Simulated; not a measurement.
## Polymorphs of Ba₂Ho₃Te

All numbers below come from DFT PBE, scalar-relativistic, plane waves, PAW, and for the lanthanide a 4f-in-core norm-conserving potential. Settings: cutoff 690 eV, Γ-centred meshes spaced at most about 0.3 Å⁻¹, and about 0.25 Å⁻¹ or finer for metals (2π included), Gaussian smearing. No spin polarisation.

The zero of energy is the elements' standard structures at the same level; no fitted shifts are applied.

Temperature and zero-point effects are left out. Only the structures computed here compete, so a lower one can exist. For metals, differences of a few meV/atom aren't resolved. Spin–orbit coupling, which can matter for Te, is left out. The reference form of Te is held partly by dispersion forces, which this level lacks.

Invented guesses were relaxed alike, and ends that match in structure were merged. ΔE counts from the first row. Coordination counts Ba or Ho atoms around Te (for each partner element, those within 1.25 times its shortest distance or 1.15 times the sum of covalent radii, where it is the nearest in units of that sum or under 1.3; a plus sign parts groups by distance over the sum of covalent radii). The ends were matched against large subsets of the Crystallography Open Database and the Materials Project, so a missing match doesn't prove that a structure is unreported.

```tsv
#	reached from	type and space group	atoms	Å³/atom	coordination	ΔE (meV/atom)	gap on mesh (eV)	in databases
1	Li3PrSb2 type (P-3m1)	P-3m1 (No. 164)	6	43.4	Te 6	0	0.00	no match
2	Er2Al3Co type (R-3m)	R-3m (No. 166)	6	37.4	Te 6+6	23	0.00	no match
3	random cell	P4mm (No. 99)	6	37.2	Te 8	23	0.00	no match
4	Sn2GeTe3 type (P-3m1)	P-3m1 (No. 164)	6	38.4	Te 6	56	0.00	no match
5	Nd2In3Cu type (Pmm2)	Pmm2 (No. 25)	6	37.6	Te 9	115	0.00	no match
6	random cell	P6mm (No. 183)	6	36.2	Te 8	156	0.00	no match
```

The lowest: Space group P-3m1 (No. 164), trigonal, a = 5.523 Å, c = 9.858 Å. Ba has 3 Te at 3.61 Å, 1 Ho at 3.85 Å, 3 Ho at 4.12 Å, 3 Ho at 4.54 Å and 3 Ba at 4.66 Å; Ho on a site of symmetry 3m is surrounded by 6 Ho at 3.25–3.42 Å, 1 Ba at 3.85 Å and 3 Ba at 4.12 Å; Ho on a site of symmetry -3m is surrounded by 6 Ho at 3.25 Å and 6 Ba at 4.54 Å; Te is surrounded by 6 Ba at 3.61 Å. Its energy over the elements is −0.24 eV/atom. Whether it is stable depends on the other phases of the system, which aren't compared here. An observed structure of this formula, if there is one, may be missing.

Space group P-3m1 (No. 164). a = 5.523 Å, b = 5.523 Å, c = 9.858 Å, α = 90.00°, β = 90.00°, γ = 120.00°
```
atom  site  symmetry       x       y       z
  Ba    2d       3m.  0.6667  0.3333  0.8276
  Ho    2d       3m.  0.6667  0.3333  0.4370
  Ho    1b      -3m.  0.0000  0.0000  0.5000
  Te    1a      -3m.  0.0000  0.0000  0.0000
```

The second: Space group R-3m (No. 166), trigonal, a = 6.979 Å, c = 15.972 Å. Ba has 9 Ho at 3.91–4.01 Å, 1 Ba at 3.95 Å, 3 Te at 4.09 Å and 3 Ba at 4.26 Å; around Ho lie 2 Te at 3.34 Å, 4 Ho at 3.49 Å and 6 Ba at 3.91–4.01 Å; Te is surrounded by 6 Ho at 3.34 Å and 6 Ba at 4.09 Å. Counting Ba or Ho atoms around Te, the first has Te 6 and the second has Te 6+6. Cells relaxed within their symmetry can be saddle points. Some candidate types were left out of the draw beforehand, so a known form may be missing.

The lanthanide is trivalent by construction, without f bands, f moments or other valences. The reference runs of the other elements, and any phases without the lanthanide, used 420 eV, which shifts energies against them by under 10 meV/atom. The lanthanide's reference is the lowest of its hcp, dhcp and fcc cells.
